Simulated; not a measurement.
These are results of an electronic-structure code, DFT PBE, scalar-relativistic, plane waves, PAW, not measurements. Settings: cutoff 420 eV, Γ-centred meshes spaced at most about 0.3 Å⁻¹, and about 0.25 Å⁻¹ or finer for metals (2π included), Gaussian smearing. Collinear spin in cells that started with moments and kept them past the coarse steps, no spin elsewhere.

All energies are static (0 K, no zero-point motion). All come from trial cells, and lower structures may exist.

Task: Order these relaxed structures of SiIr₃Ru by energy, lowest first, with the energy over the lowest of them.
A.

```
Si Ru Ir
1.0
     3.80372    0.00000    0.00000
     0.00000    3.80372    0.00000
     0.00000    0.00000    5.78413
Si Ru Ir
1 1 3
Direct
  0.00000 0.00000 0.51153
  0.50000 0.50000 0.09889
  0.50000 0.00000 0.78571
  0.00000 0.50000 0.78571
  0.00000 0.00000 0.11454
```

B.

```
Si Ru Ir
1.0
     4.40232    0.00000    0.00000
     0.00000    4.40232    0.00000
     0.00000    0.00000    4.40232
Si Ru Ir
1 1 3
Cartesian
  0.0000 0.0000 0.0000
  2.2012 2.2012 2.2012
  2.2012 0.0000 0.0000
  0.0000 2.2012 0.0000
  0.0000 0.0000 2.2012
```

C.

```
Si Ru Ir
1.0
     4.03620    0.00000    0.00000
    -2.01810    3.49545    0.00000
     0.00000    0.00000    5.50079
Si Ru Ir
1 1 3
Direct
  0.00000 0.00000 0.50000
  0.33333 0.66667 0.00000
  0.66667 0.33333 0.76721
  0.66667 0.33333 0.23279
  0.33333 0.66667 0.50000
```

Result: A (0 meV/atom), C (14 meV/atom), B (935 meV/atom). Forms: A P4mm, no spin; C P-6m2, no spin; B antiperovskite type, Pm-3m, moments up to 2.7 μB. Counting Ir or Ru atoms around Si (for each partner element, those within 1.25 times its shortest distance or 1.15 times the sum of covalent radii, where it is the nearest in units of that sum or under 1.3; a plus sign parts groups by distance over the sum of covalent radii): A has Si 5; C has Si 3+6; B has Si 6. Even the lowest lies +0.12 eV/atom against the elements.

For metals, differences of a few meV/atom aren't resolved. Spin–orbit coupling, which can matter for Ir, is left out. Another magnetic order may lie lower. Cells relaxed within their symmetry can be saddle points. Some structure types and database cells were kept out of the candidates from the start, so a known form may be missing.

Time and hardware: 3 of the runs behind this (PBE cell relaxation; inputs of 5 atoms) took 96 s to 2.2 min of wall time each, on one thread of Intel Xeon Platinum 8259CL (Skylake/Cascade Lake). Launch command: `dft run input.yaml --threads 1 --pin off --max-ram 2560MiB --backend cpu --events-out ev --progress --plain --runs-dir out`. The hosts were shared, and the program was a development build.
